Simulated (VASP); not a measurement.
**From VASP inputs to the unnamed code: CuCl (rocksalt)**

INCAR

```
EDIFF = 1E-7
LWAVE = .FALSE.
ENCUT = 520
METAGGA = R2SCAN
ISMEAR = 0
PREC = Accurate
LREAL = .FALSE.
NSW = 0
IBRION = -1
SIGMA = 0.01
ALGO = Normal
NELM = 120
LCHARG = .FALSE.
NBANDS = 16
LASPH = .TRUE.
ISIF = 2
```

KPOINTS

```
KPOINTS created by Atomic Simulation Environment
0
Gamma
8 8 8
0 0 0
```

KPOINTS_OPT

```
special points
6
Reciprocal
0.0000000000 0.0000000000 0.0000000000 1
0.5000000000 0.0000000000 0.5000000000 1
0.5000000000 0.2500000000 0.7500000000 1
0.3750000000 0.3750000000 0.7500000000 1
0.5000000000 0.5000000000 0.5000000000 1
0.6250000000 0.2500000000 0.6250000000 1
```

POSCAR

```
Cu Cl
 1.0000000000000000
    -0.0000000000000000    2.5407719085678253    2.5407719085678253
     2.5407719085678253   -0.0000000000000000    2.5407719085678253
     2.5407719085678253    2.5407719085678253    0.0000000000000000
 Cu  Cl
   1   1
Cartesian
  0.0000000000000000  0.0000000000000000  0.0000000000000000
  2.5407719085678249  2.5407719085678249  2.5407719085678249
```

VASP ran with the recommended PBE PAW datasets (18 valence electrons in the cell).

Q: Write an unnamed-code input for this cell and level of theory.

A: 

```yaml
crystal:
  lattice:
    - [0.0, 2.5407719086, 2.5407719086]
    - [2.5407719086, 0.0, 2.5407719086]
    - [2.5407719086, 2.5407719086, 0.0]
  atoms:
    - { symbol: Cu, position: [0.0, 0.0, 0.0] }
    - { symbol: Cl, position: [0.5, 0.5, 0.5] }
kpoints:
  mp_grid: { grid: [8, 8, 8] }
  band_path:
    path:
      - [0.0, 0.0, 0.0]
      - [0.5, 0.0, 0.5]
      - [0.5, 0.25, 0.75]
      - [0.375, 0.375, 0.75]
      - [0.5, 0.5, 0.5]
      - [0.625, 0.25, 0.625]
    npoints: 1
hamiltonian:
  xc: r2scan
scf:
  occupations: { method: fixed }
  n_extra_bands: 4
output:
  forces: true
  stress: true
  eigenvalues: true
```

Other inputs would serve too.

```tsv
	VASP	unnamed code
gap between bands v and c	0.88 eV	0.91 eV
least direct gap	2.20 eV	2.22 eV
pressure	0.0 GPa	0.0 GPa
```

The two codes use different PAW datasets and cutoffs. VASP's cell holds 18 valence electrons and the unnamed code's 26. The unnamed code's stress includes a Pulay correction; VASP's doesn't.

The r2SCAN single point behind this (2 atoms in its input) took 72 s on one MPI rank of Intel Xeon Platinum 8488C. Command: `mpirun -np 1 vasp_std`. The host was shared with other jobs, which can slow a run.
